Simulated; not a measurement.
The calculation used DFT PBE, scalar-relativistic, plane waves, PAW. Settings: cutoff 420 eV, Γ-centred meshes spaced at most about 0.3 Å⁻¹ (2π included), Gaussian smearing. No spin polarisation.

These are static total energies at zero pressure.

Compare these two cells of HfSn3Se8, each relaxed at this level.

A.

```yaml
crystal:
  lattice:
    - [6.67916, -3.85594, 0.00000]
    - [6.67916, 3.85594, 0.00000]
    - [-6.67030, 0.00000, 7.11021]
  atoms:
    - { symbol: Hf, position: [0.00000, 0.00000, 0.00000] }
    - { symbol: Sn, position: [0.50000, 0.00000, 0.00000] }
    - { symbol: Sn, position: [0.00000, 0.50000, 0.00000] }
    - { symbol: Sn, position: [0.50000, 0.50000, 0.00000] }
    - { symbol: Se, position: [0.78448, 0.27649, 0.22502] }
    - { symbol: Se, position: [0.27632, 0.27632, 0.22463] }
    - { symbol: Se, position: [0.77783, 0.77783, 0.22273] }
    - { symbol: Se, position: [0.27649, 0.78448, 0.22502] }
    - { symbol: Se, position: [0.21552, 0.72351, 0.77498] }
    - { symbol: Se, position: [0.72367, 0.72367, 0.77537] }
    - { symbol: Se, position: [0.22217, 0.22217, 0.77727] }
    - { symbol: Se, position: [0.72351, 0.21552, 0.77498] }
```

B.

```yaml
crystal:
  lattice:
    - [3.84656, 0.00000, 0.00000]
    - [-1.92328, 3.33122, 0.00000]
    - [0.00000, 0.00000, 28.02344]
  atoms:
    - { symbol: Hf, position: [0.00000, 0.00000, 0.50000] }
    - { symbol: Sn, position: [0.00000, 0.00000, 0.00000] }
    - { symbol: Sn, position: [0.00000, 0.00000, 0.25003] }
    - { symbol: Sn, position: [0.00000, 0.00000, 0.74997] }
    - { symbol: Se, position: [0.66667, 0.33333, 0.19281] }
    - { symbol: Se, position: [0.66667, 0.33333, 0.44490] }
    - { symbol: Se, position: [0.66667, 0.33333, 0.69275] }
    - { symbol: Se, position: [0.66667, 0.33333, 0.94278] }
    - { symbol: Se, position: [0.33333, 0.66667, 0.05722] }
    - { symbol: Se, position: [0.33333, 0.66667, 0.30725] }
    - { symbol: Se, position: [0.33333, 0.66667, 0.55510] }
    - { symbol: Se, position: [0.33333, 0.66667, 0.80719] }
```

Task: Which arrangement of the elements on these sites is preferred, and by what margin?

Result: B is lower, by 41 meV/atom. The two share one framework of sites and differ in which element sits where. A has Hf and Sn ordered on cadmium iodide sites, space group C2/m (No. 12), 30.5 Å³/atom and a gap of 0.25 eV on its mesh; B has Hf and Sn ordered on cadmium iodide sites, space group P-3m1 (No. 164), 29.9 Å³/atom and a gap of 0.45 eV. Counting Se atoms around Hf and Sn (those within 1.25 times the shortest such distance or 1.15 times the sum of covalent radii, 1.27 where that leaves under three), A and B both have Hf 6, Sn 6. Both come from invented guesses. Shaken at random and relaxed again, A came back. Shaken at random and relaxed again, B came back.

No dispersion correction is applied, so the spacing and binding between layers, chains or molecules are poorly described (C2/m, P-3m1), and this can change margins and order among such cells. These runs have no spin–orbit coupling, which can matter for Hf. Kohn–Sham gaps at this level usually fall short of measured ones.
